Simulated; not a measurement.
Computed with DFT PBE, scalar-relativistic, plane waves, PAW. The final run on the 5-atom cell used 420 eV, a Γ-centred 10×10×8 mesh, 0.10 eV smearing and collinear spin.

Energies over the elements count from the elements' standard structures at the same level (F₂ as a molecule), with no fitted energy shifts.

Q: Suggest a trial structure for a tetragonal metal made of F, Fe and Zn, with a formation energy near −1.47 eV/atom, a density near 4.13 g/cm³ and a net moment near 0.8 μB per atom, in a cell of 5 atoms. Its symmetry should be P4mm (No. 99).

A: ZnFeF₃, space group P4mm (No. 99). Zn is surrounded by 4 F at 2.37 Å and 4 F at 2.81 Å; Fe is surrounded by 1 F at 1.86 Å and 4 F at 2.09 Å; around F on a site of symmetry 4mm lie 1 Fe at 1.86 Å and 4 Zn at 2.81 Å; F on a site of symmetry 2mm has 2 Fe at 2.09 Å and 2 Zn at 2.37 Å.

```yaml
crystal:
  lattice:
    - [3.80311, 0.00000, 0.00000]
    - [0.00000, 3.80311, 0.00000]
    - [0.00000, 0.00000, 4.95614]
  atoms:
    - { symbol: Zn, position: [0.50000, 0.50000, 0.69046] }
    - { symbol: Fe, position: [0.00000, 0.00000, 0.15169] }
    - { symbol: F, position: [0.00000, 0.00000, 0.52745] }
    - { symbol: F, position: [0.50000, 0.00000, 0.97633] }
    - { symbol: F, position: [0.00000, 0.50000, 0.97633] }
```

The volume per atom is 14.34 Å³. The density is 4.13 g/cm³. The formation energy is −1.47 eV/atom, the gap on the 10×10×8 mesh of the 5-atom cell is 0 eV (a metal) and the net moment per atom is 0.80 μB. The moment by site is Fe 3.3; F 0.1 μB.

The structure comes from a generated guess, relaxed at this level; another structure or a mixture of phases may lie lower. Other answers may fit too; this one was computed.

Weakly bound directions are ill-defined at this level, which has no dispersion term. In such compounds of Fe a zero gap at this level may well be an artefact, since no Hubbard U is applied. The magnetic state reached may not be the lowest. Symmetry constrained the relaxation, so the result can be a saddle point. Site moments count only spheres around the atoms; the net moment includes the space between them.

Wall times with 5 atoms in the input, where recorded: PBE single point, 51 s; PBE cell relaxation (2 runs), 8.1 to 20 min each. They ran on one thread of Arm Neoverse N1. Launch command: `dft run input.yaml --threads 1 --pin off --max-ram 2560MiB --backend cpu --events-out ev --progress --plain --runs-dir out`. Each time covers all that its run computed. The hosts were shared, and the program was a development build.
